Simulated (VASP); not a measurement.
Write the native input for VASP 6.6.1 that does the following.

* Task: density of states
* Functional: PBE
* Potentials or basis: VASP PAW PBE potentials, release 64 (Bi_d, S)
* Cutoff: 520 eV
* k mesh: 5 × 5 × 3, shifted
* Occupations: fermi-dirac, width 0.1 eV
* Spin: no spin polarisation
* Dipole correction: no
* k mesh for the DOS: 8 × 8 × 5
* Occupations for the DOS: tetrahedron
* Further INCAR settings: ALGO = Normal; EDIFF = 1e-07

BiS2 (a cell with a defect):

```
CELL_PARAMETERS angstrom
2.02577 3.50371 -0.01517
-2.01335 3.49654 0.03588
-0.09483 -2.31218 7.13537
ATOMIC_POSITIONS crystal
Bi 0.00474 0.04144 0.03481
S 0.31095 0.15344 0.75557
S 0.76577 0.69572 0.22602
```

The cell was built by a generator and needn't be a form met in nature.

The input as run:

POSCAR

```
BiS2
1.0
    2.0257730000      3.5037110000     -0.0151700000
   -2.0133520000      3.4965400000      0.0358800000
   -0.0948280000     -2.3121770000      7.1353690000
Bi S
1 2
Direct
    0.0047370000      0.0414360000      0.0348080000
    0.3109510000      0.1534440000      0.7555700000
    0.7657730000      0.6957160000      0.2260160000
```

INCAR.step1

```
ALGO = Normal
EDIFF = 1E-7
ENCUT = 520
GGA = PE
ISIF = 2
ISMEAR = -1
LASPH = True
LCHARG = True
LREAL = False
LWAVE = False
NBANDS = 20
NELM = 100
PREC = Accurate
SIGMA = 0.1
```

KPOINTS.step1

```
Automatic mesh
0
Gamma
  5 5 3
  0.5 0 0.5
```

INCAR.step2

```
ALGO = Normal
EDIFF = 1E-7
ENCUT = 520
GGA = PE
ICHARG = 11
ISIF = 2
ISMEAR = -5
LASPH = True
LCHARG = False
LORBIT = 10
LREAL = False
LWAVE = False
NEDOS = 2001
NELM = 100
PREC = Accurate
SIGMA = 0.1
```

KPOINTS.step2

```
k-points
0
Gamma
  8 8 5
```

Potentials or basis: VASP PAW PBE potentials, release 64 (Bi_d, S).

Launch:

```sh
$ cat potpaw_PBE.64/Bi_d/POTCAR potpaw_PBE.64/S/POTCAR > POTCAR
$ cp INCAR.step1 INCAR
$ cp KPOINTS.step1 KPOINTS
$ mpirun -np 1 vasp_std > vasp.out
$ cp INCAR.step2 INCAR
$ cp KPOINTS.step2 KPOINTS
$ mpirun -np 1 vasp_std > vasp.out
```

Results of the run:

```
Valence electrons inside the program's atomic spheres : Bi 12.61; S 3.57, 3.67
```

Caveat: the k mesh is coarse (spacing up to 0.36 Å⁻¹), so the values aren't converged; spin-orbit coupling is left out, which moves the levels of the heavy elements.

Wall time 2.3 min on 1 thread of Intel(R) Xeon(R) Platinum 8559C (Emerald Rapids), with other jobs on the host, peak memory 0.39 GiB.
